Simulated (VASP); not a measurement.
# BaO in VASP: work function with r2SCAN

Aim: the work function of BaO with r2SCAN.

Everything below comes from runs of VASP 6.6.1. Logs are shortened: lines on timing, memory, paths and dates and some standing lists are left out, and cuts for length are marked.

### Step 1. Starting point

The cell holds a slab with vacuum, 8 atoms: a = 3.947 Å, b = 3.947 Å, c = 22.373 Å, α = 90.00°, β = 90.00°, γ = 90.00°.

The cell was built by a generator and needn't be a form met in nature.

### Step 2. Work function, r2SCAN

The input, INCAR:

```
SYSTEM = BaO
PREC = Accurate
ENCUT = 520
EDIFF = 1E-6
ISMEAR = 0
SIGMA = 0.03
LREAL = .FALSE.
LASPH = .TRUE.
NELM = 100
ALGO = Normal
ISIF = 2
LWAVE = .FALSE.
LCHARG = .TRUE.
LDIPOL = .TRUE.
IDIPOL = 3
DIPOL = 0.5 0.5 0.500
METAGGA = R2SCAN
LMIXTAU = .TRUE.
LVHAR = .TRUE.
LVACPOTAV = .TRUE.
KPAR = 2
```

The input, KPOINTS:

```
Automatic mesh
0
G
  7 7 1
  0 0 0
```

The input, POSCAR:

```
BaO                                     
1.0
    3.9470700200      0.0000000000      0.0000000000
    0.0000000000      3.9470700200      0.0000000000
    0.0000000000      0.0000000000     22.3730000000
  Ba              O             
     4     4
Direct
     0.0000000000000000    0.0000000000000000    0.3138252112156169
     0.5000000000000000    0.5000000000000000    0.4370904156990379
     0.0000000000000000    0.0000000000000000    0.5629095843009618
     0.5000000000000000    0.5000000000000000    0.6861747887843831
     0.5000000000000000    0.5000000000000000    0.3206809274138366
     0.0000000000000000    0.0000000000000000    0.4318230869132615
     0.5000000000000000    0.5000000000000000    0.5681769130867386
     0.0000000000000000    0.0000000000000000    0.6793190725861631
```

Potentials or basis: VASP PAW PBE potentials, release 64 (Ba_sv, O).

Launch:

```bash
cat potpaw_PBE.64/Ba_sv/POTCAR potpaw_PBE.64/O/POTCAR > POTCAR
mpirun -np 2 vasp_std > vasp.out
```

OUTCAR:

```text
SYSTEM = BaO
   PREC = Accurate
   ENCUT = 520
   EDIFF = 1E-6
   ISMEAR = 0
   LREAL = .FALSE.
   LASPH = .TRUE.
   NELM = 100
   ISIF = 2
   METAGGA = R2SCAN

 ion  position               nearest neighbor table
   1  0.000  0.000  0.314-   6 2.64   5 2.80   5 2.80   5 2.80   5 2.80   2 3.92   2 3.92   2 3.92
                             2 3.92
   2  0.500  0.500  0.437-   5 2.60   6 2.79   6 2.79   6 2.79   6 2.79   7 2.93   1 3.92   1 3.92
                             1 3.92   1 3.92   3 3.96   3 3.96   3 3.96   3 3.96
   3  0.000  0.000  0.563-   8 2.60   7 2.79   7 2.79   7 2.79   7 2.79   6 2.93   4 3.92   4 3.92
                             4 3.92   4 3.92   2 3.96   2 3.96   2 3.96   2 3.96
   4  0.500  0.500  0.686-   7 2.64   8 2.80   8 2.80   8 2.80   8 2.80   3 3.92   3 3.92   3 3.92
                             3 3.92
   5  0.500  0.500  0.321-   2 2.60   1 2.80   1 2.80   1 2.80   1 2.80
   6  0.000  0.000  0.432-   1 2.64   2 2.79   2 2.79   2 2.79   2 2.79   3 2.93
   7  0.500  0.500  0.568-   4 2.64   3 2.79   3 2.79   3 2.79   3 2.79   2 2.93
   8  0.000  0.000  0.679-   3 2.60   4 2.80   4 2.80   4 2.80   4 2.80

  LATTYP: Found a simple tetragonal cell.
 ALAT       =     3.9470700200
 C/A-ratio  =     5.6682551580

  Lattice vectors:

 A1 = (   3.9470700200,   0.0000000000,   0.0000000000)
 A2 = (   0.0000000000,   3.9470700200,   0.0000000000)
 A3 = (   0.0000000000,   0.0000000000,  22.3730000000)

Analysis of symmetry for initial positions (statically):
=====================================================================
 Subroutine PRICEL returns:
 Original cell was already a primitive cell.

 Routine SETGRP: Setting up the symmetry group for a
 simple tetragonal supercell.

 Subroutine GETGRP returns: Found 16 space group operations
 (whereof  8 operations were pure point group operations)
 out of a pool of 16 trial point group operations.

The static configuration has the point symmetry C_4v.
 The point group associated with its full space group is D_4h.

Analysis of symmetry for dynamics (positions and initial velocities):
=====================================================================
 Subroutine PRICEL returns:
 Original cell was already a primitive cell.

 Routine SETGRP: Setting up the symmetry group for a
 simple tetragonal supercell.

 Subroutine GETGRP returns: Found 16 space group operations
 (whereof  8 operations were pure point group operations)
 out of a pool of 16 trial point group operations.

The dynamic configuration has the point symmetry C_4v.
 The point group associated with its full space group is D_4h.

 Subroutine INISYM returns: Found 16 space group operations
 (whereof  8 operations are pure point group operations),
 and found     1 'primitive' translations

----------------------------------------------------------------------------------------

                                     Primitive cell

  volume of cell :     348.5571

  direct lattice vectors                    reciprocal lattice vectors
     3.947070020  0.000000000  0.000000000     0.253352485  0.000000000  0.000000000
     0.000000000  3.947070020  0.000000000     0.000000000  0.253352485  0.000000000
     0.000000000  0.000000000 22.373000000     0.000000000  0.000000000  0.044696733

  length of vectors
     3.947070020  3.947070020 22.373000000     0.253352485  0.253352485  0.044696733

  position of ions in fractional coordinates (direct lattice)
     0.000000000  0.000000000  0.313825211
     0.500000000  0.500000000  0.437090416
     0.000000000  0.000000000  0.562909584
     0.500000000  0.500000000  0.686174789
     0.500000000  0.500000000  0.320680927
     0.000000000  0.000000000  0.431823087
     0.500000000  0.500000000  0.568176913
     0.000000000  0.000000000  0.679319073

  ion indices of the primitive-cell ions
   primitive index   ion index
                 1           1
                 2           2
                 3           3
                 4           4
                 5           5
                 6           6
                 7           7
                 8           8

----------------------------------------------------------------------------------------

 KPOINTS: Automatic mesh

Automatic generation of k-mesh.
 Grid dimensions read from file:
 generate k-points for:    7    7    1

 Generating k-lattice:

  Cartesian coordinates                     Fractional coordinates (reciprocal lattice)
     0.036193212  0.000000000  0.000000000     0.142857143  0.000000000  0.000000000
     0.000000000  0.036193212  0.000000000     0.000000000  0.142857143  0.000000000
     0.000000000  0.000000000  0.044696733     0.000000000  0.000000000  1.000000000

  Length of vectors
     0.036193212  0.036193212  0.044696733

  Shift w.r.t. Gamma in fractional coordinates (k-lattice)
     0.000000000  0.000000000  0.000000000

 Subroutine IBZKPT returns following result:
 ===========================================

 Found     10 irreducible k-points:

 Following reciprocal coordinates:
            Coordinates               Weight
  0.000000  0.000000  0.000000      1.000000
  0.142857  0.000000  0.000000      4.000000
  0.285714  0.000000  0.000000      4.000000
  0.428571  0.000000  0.000000      4.000000
  0.142857  0.142857  0.000000      4.000000
  0.285714  0.142857  0.000000      8.000000
  0.428571  0.142857  0.000000      8.000000
  0.285714  0.285714  0.000000      4.000000
  0.428571  0.285714  0.000000      8.000000
  0.428571  0.428571  0.000000      4.000000
   k-points           NKPTS =     10   k-points in BZ     NKDIM =     10   number of bands    NBANDS=     38
   number of dos      NEDOS =    301   number of ions     NIONS =      8
   total plane-waves  NPLWV = 151200
   dimension x,y,z NGX =    30 NGY =   30 NGZ =  168
   dimension x,y,z NGXF=    60 NGYF=   60 NGZF=  336
   ions per type =               4   4
   NGX,Y,Z   is equivalent  to a cutoff of  12.64, 12.64, 12.48 a.u.
   NGXF,Y,Z  is equivalent  to a cutoff of  25.27, 25.27, 24.97 a.u.
 SYSTEM =  BaO
   PREC   = accura    normal or accurate (medium, high low for compatibility)
   ISTART =      0    job   : 0-new  1-cont  2-samecut
   ICHARG =      2    charge: 1-file 2-atom 10-const
   ISPIN  =      1    spin polarized calculation?
   LNONCOLLINEAR =      F non collinear calculations
   LSORBIT =      F    spin-orbit coupling
   LASPH  =      T    aspherical Exc in radial PAW
   ENCUT  =  520.0 eV  38.22 Ry    6.18 a.u.   7.34  7.34 41.60*2*pi/ulx,y,z
   NELM   =    100;   NELMIN=  2; NELMDL= -5     # of ELM steps
   EDIFF  = 0.1E-05   stopping-criterion for ELM
   LREAL  =      F    real-space projection
   EDIFFG = 0.1E-04   stopping-criterion for IOM
   NSW    =      0    number of steps for IOM
   IBRION =     -1    ionic relax: 0-MD 1-quasi-New 2-CG
   NFREE  =      0    steps in history (QN), initial steepest desc. (CG)
   ISIF   =      2    stress and relaxation
   ISYM   =      2    0-nonsym 1-usesym 2-fastsym
   POTIM  = 0.5000    time-step for ionic-motion
   TEBEG  =    0.0;   TEEND  =   0.0 temperature during run
   PSTRESS=    0.0 pullay stress
   NELECT =      64.0000    total number of electrons
   NUPDOWN=      -1.0000    fix difference up-down
   EMIN   =  10.00;   EMAX   =-10.00  energy-range for DOS
   EFERMI =   0.00;   METHOD = LEGACY
   ISMEAR =     0;   SIGMA  =   0.03  broadening in eV -4-tet -1-fermi 0-gaus
   EFERMI_NEDOS =   21; number of points for ismear=-14 and -15
   IALGO  =     38    algorithm
   IMIX   =      4    mixing-type and parameters
     AMIX     =   0.40;   BMIX     =  1.00
     AMIX_MAG =   1.60;   BMIX_MAG =  1.00
  volume/ion in A,a.u.               =      43.57       294.02
  Fermi-wavevector in a.u.,A,eV,Ry     =   0.930487  1.758365 11.780000  0.865806
  Thomas-Fermi vector in A             =   2.056880
   LORBIT       =      0    0 simple, 1 ext, 2 COOP (PROOUT), +10 PAW based schemes
   METAGGA = R2SCAN    functional components
   LHFCALC =     F    Hartree Fock is set to
   AEXX    =    0.0000 exact exchange contribution
   IVDW    =     0    specifies the selected vdW correction
   LEPSILON=     F    determine dielectric tensor
   LRPA    =     F    only Hartree local field effects (RPA)
 non-spin polarized calculation
 Gauss-broadening in eV      SIGMA  =   0.03
  energy-cutoff  :      520.00
  volume of cell :      348.56
 maximum number of plane-waves:      9467
 NGX is ok and might be reduce to    30
   NGX = 15   NGY = 15   NGZ = 83

 dipolmoment           0.000000      0.000000      0.000000 electrons x Angstroem

 number of electron      63.9999991 magnetization

 dipolmoment           0.000000      0.000000     -0.000000 electrons x Angstroem

 Free energy of the ion-electron system (eV)
  ---------------------------------------------------
  ext. energy  EPLUGINS =         0.00000000
  ---------------------------------------------------
  free energy    TOTEN  =      -150.53745636 eV

  energy without entropy =     -150.53745636  energy(sigma->0) =     -150.53745636

 E-fermi :  -0.7163     XC(G=0):  -5.4855

 val. band max:       -0.8798725114   @ k =   0.4286   0.4286   0.0000
 cond. band min:       1.5952632864   @ k =   0.0000   0.0000   0.0000
 fundamental gap:      2.4751357978
 Fermi energy:        -0.7162714609

 k-point     1 :       0.0000    0.0000    0.0000
  band No.  band energies     occupation
      1     -27.6721      2.00000
      2     -27.6637      2.00000
      3     -27.3619      2.00000
      4     -27.2266      2.00000
      5     -17.0843      2.00000
      6     -17.0130      2.00000
[... 30 lines left out ...]
     37       2.8941      0.00000
     38       3.0951      0.00000

 k-point     2 :       0.1429    0.0000    0.0000
  band No.  band energies     occupation
      1     -27.6524      2.00000
      2     -27.6458      2.00000
      3     -27.3436      2.00000
      4     -27.2200      2.00000
      5     -17.1494      2.00000
      6     -17.0851      2.00000
[... 30 lines left out ...]
     37       3.1283      0.00000
     38       3.4730      0.00000

 k-point     3 :       0.2857    0.0000    0.0000
  band No.  band energies     occupation
      1     -27.6073      2.00000
      2     -27.6045      2.00000
      3     -27.2980      2.00000
      4     -27.2095      2.00000
      5     -17.2922      2.00000
      6     -17.2476      2.00000
[... 30 lines left out ...]
     37       3.9195      0.00000
     38       4.0766      0.00000

 k-point     4 :       0.4286    0.0000    0.0000
  band No.  band energies     occupation
      1     -27.5707      2.00000
      2     -27.5703      2.00000
      3     -27.2475      2.00000
      4     -27.2150      2.00000
      5     -17.3988      2.00000
      6     -17.3828      2.00000
[... 30 lines left out ...]
     37       4.2505      0.00000
     38       4.4698      0.00000
[... 129 lines left out ...]
      4     -27.1842      2.00000
      5     -17.2610      2.00000
      6     -17.2354      2.00000
[... 30 lines left out ...]
     37       3.9204      0.00000
     38       4.4852      0.00000

 k-point     9 :       0.4286    0.2857    0.0000
  band No.  band energies     occupation
      1     -27.5299      2.00000
      2     -27.5296      2.00000
      3     -27.1997      2.00000
      4     -27.1791      2.00000
      5     -17.2462      2.00000
      6     -17.2376      2.00000
[... 30 lines left out ...]
     37       3.9346      0.00000
     38       4.4253      0.00000

 k-point    10 :       0.4286    0.4286    0.0000
  band No.  band energies     occupation
      1     -27.5069      2.00000
      2     -27.5068      2.00000
      3     -27.1696      2.00000
      4     -27.1622      2.00000
      5     -17.1536      2.00000
      6     -17.1510      2.00000
[... 30 lines left out ...]
     37       4.2880      0.00000
     38       4.4523      0.00000

------------------------ aborting loop because EDIFF is reached ----------------------------------------

  FORCE on cell =-STRESS in cart. coord.  units (eV):
  Direction    XX          YY          ZZ          XY          YZ          ZX
  --------------------------------------------------------------------------------------
  -------------------------------------------------------------------------------------
  Total       -2.6132935     -2.6132935     -0.1291712      0.0000000      0.0000000     -0.0000000
  in kB      -12.0122645    -12.0122645     -0.5937485      0.0000000      0.0000000     -0.0000000
  external PRESSURE =      -8.2060925 kB  Pullay stress =       0.0000000 kB

 VOLUME and BASIS-vectors are now :
 -----------------------------------------------------------------------------
  energy-cutoff  :      520.00
  volume of cell :      348.56
      direct lattice vectors                 reciprocal lattice vectors
     3.947070020  0.000000000  0.000000000     0.253352485  0.000000000  0.000000000
     0.000000000  3.947070020  0.000000000     0.000000000  0.253352485  0.000000000
     0.000000000  0.000000000 22.373000000     0.000000000  0.000000000  0.044696733

 POSITION                                       TOTAL-FORCE (eV/Angst)
 -----------------------------------------------------------------------------------
      0.00000      0.00000      7.02121        -0.000000      0.000000      0.004357
      1.97354      1.97354      9.77902        -0.000000     -0.000000     -0.000558
      0.00000      0.00000     12.59398         0.000000      0.000000      0.000558
      1.97354      1.97354     15.35179         0.000000      0.000000     -0.004357
      1.97354      1.97354      7.17459         0.000000      0.000000      0.005357
      0.00000      0.00000      9.66118         0.000000      0.000000     -0.006003
      1.97354      1.97354     12.71182        -0.000000      0.000000      0.006003
      0.00000      0.00000     15.19841         0.000000     -0.000000     -0.005357
 -----------------------------------------------------------------------------------
    total drift:                                0.000000      0.000000      0.000000

  FREE ENERGIE OF THE ION-ELECTRON SYSTEM (eV)
  ---------------------------------------------------
  free  energy   TOTEN  =      -150.5374563609 eV

  energy  without entropy=     -150.5374563609  energy(sigma->0) =     -150.53745636

 vacuum level on the upper side and lower side of the slab         2.303         2.303
```

Wall time 11 min (2 MPI ranks of AMD EPYC 9R45 (Zen 5), shared host); peak memory 0.48 GiB.

Results:

| Item | Value |
| --- | --- |
| Free energy | -150.5375 eV |
| Largest force | 0.006 eV/Å |
| Band gap on the k mesh | 2.48 eV, indirect (least direct gap 2.56 eV) |
| Ionisation potential of the upper face | 3.18 eV |

Forces on the atoms (eV/Å):
```
Ba   0.000  0.000  0.004
Ba   0.000  0.000 -0.001
Ba   0.000  0.000  0.001
Ba   0.000  0.000 -0.004
O    0.000  0.000  0.005
O    0.000  0.000 -0.006
O    0.000  0.000  0.006
O    0.000  0.000 -0.005
```

Caveat: the PAW data sets were made with another functional, which shifts forces and pressure a little; spin-orbit coupling is left out, which moves the levels of the heavy elements.
